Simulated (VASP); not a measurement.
The system is NiS2.

```
CELL_PARAMETERS angstrom
0.00000 2.83967 2.83967
2.83967 0.00000 2.83967
2.83967 2.83967 0.00000
ATOMIC_POSITIONS crystal
Ni 0.00000 0.00000 0.00000
S 0.25000 0.25000 0.25000
S 0.75000 0.75000 0.75000
```

The cell was built by a generator and needn't be a form met in nature.

Base run:

```yaml
Program: VASP 6.6.1
Functional: PBE
Potentials_or_basis: VASP PAW PBE potentials, release 64 (Ni, S)
Cutoff: 520 eV
k_mesh: 6 × 6 × 6
Occupations: fermi-dirac, width 0.02 eV
Spin: no spin polarisation
```

Its results: band gap on the k mesh none (metal or under the smearing width); pressure 1.1 GPa.

Q: The run is repeated on the same cell with these changes: functional from PBE to r2SCAN; k mesh from 6 × 6 × 6 to 8 × 8 × 8. What comes out?

A: Band gap on the k mesh none (metal or under the smearing width); pressure -0.1 GPa.

Several settings changed at once, so the effect can't be laid on one alone.

Caveats: the run has no spin polarisation; the PAW data sets were made with another functional, which shifts forces and pressure a little (some runs).

Wall-clock times with 3 atoms in the input: PBE single point, 19 s; r2SCAN single point, 92 s. They ran on one MPI rank of Intel Xeon Platinum 8259CL (Skylake/Cascade Lake). Launch command: `mpirun -np 1 vasp_std > vasp.out`. This isn't a like-for-like benchmark. The hosts were shared with other jobs.
